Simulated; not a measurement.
Bi₄Se₃ — field gradients at the nuclei

The cell is an entry of the Crystallography Open Database (COD) whose atoms were relaxed with PBE, the cell held.

Space group R-3m:H (No. 166); a = 4.2700, c = 40.0000 Å, γ = 120.00°.

```csv
site,Wyckoff,site symmetry,x,y,z
Bi1,6c,3m,0.0000,0.0000,0.1446
Bi3,6c,3m,0.0000,0.0000,0.2873
Se5,6c,3m,0.0000,0.0000,0.4177
Se7,3a,-3m,0.0000,0.0000,0.0000
```

One atom of each set is listed; the run and its k-mesh use a cell of 7 atoms with edges of 13.56, 13.56, 13.56 Å.

Computed with an electronic-structure code: DFT, r2SCAN, plane waves and PAW, scalar-relativistic, 500 eV cutoff, Γ-centred 13×13×13 k-points, Fermi–Dirac smearing 0.05 eV.

Conventions: |V_zz| ≥ |V_yy| ≥ |V_xx|, η = (V_xx − V_yy)/V_zz, C_Q = eQV_zz/h. ν_Q = 3|C_Q|/[2I(2I − 1)].

Bi-209: I = 9/2, Q = -516.0 mb. Nuclear quadrupole moments: year-2017 set (Pyykkö).

```tsv
site	atoms	first shell	C_Q (MHz)	η	ν_Q (MHz)
Bi1	2	3 Bi at 3.03 Å, 3 Se at 3.45 Å	-85.9	0.00	3.58
Bi3	2	6 Se at 2.90–3.08 Å	54.9	0.00	2.29
```

An axis of threefold or higher order runs through Bi1 and Bi3, so V_zz lies along it and η is zero.

Se has no stable isotope with a ground-state quadrupole moment in the table, so these sites are left out.

The largest force is 0.3 eV/Å, so the atoms aren't at the calculated equilibrium and relaxing them would move these values. With no gap above 0.1 eV, as in a metal, the gradients can converge slowly in k. Spin–orbit coupling is left out, which by the program's warning shifts gradients at and beside heavy atoms such as Bi by some per cent, and by up to a factor of two. Newer work puts Q(²⁰⁹Bi) near −420 mb, which would lower these couplings by about a fifth.

Cost: the run behind this (7 atoms in its input) needed 3.3 min of wall time on one thread of Intel Xeon 6975P-C (Granite Rapids), with a peak memory of 2.7 GiB. Launch command: `dft run input.yaml --threads 1 --pin off --max-ram 3072MiB --backend cpu --events-out ev --progress --plain --runs-dir out`. The host was shared, so the time is rough. The program was a development build.
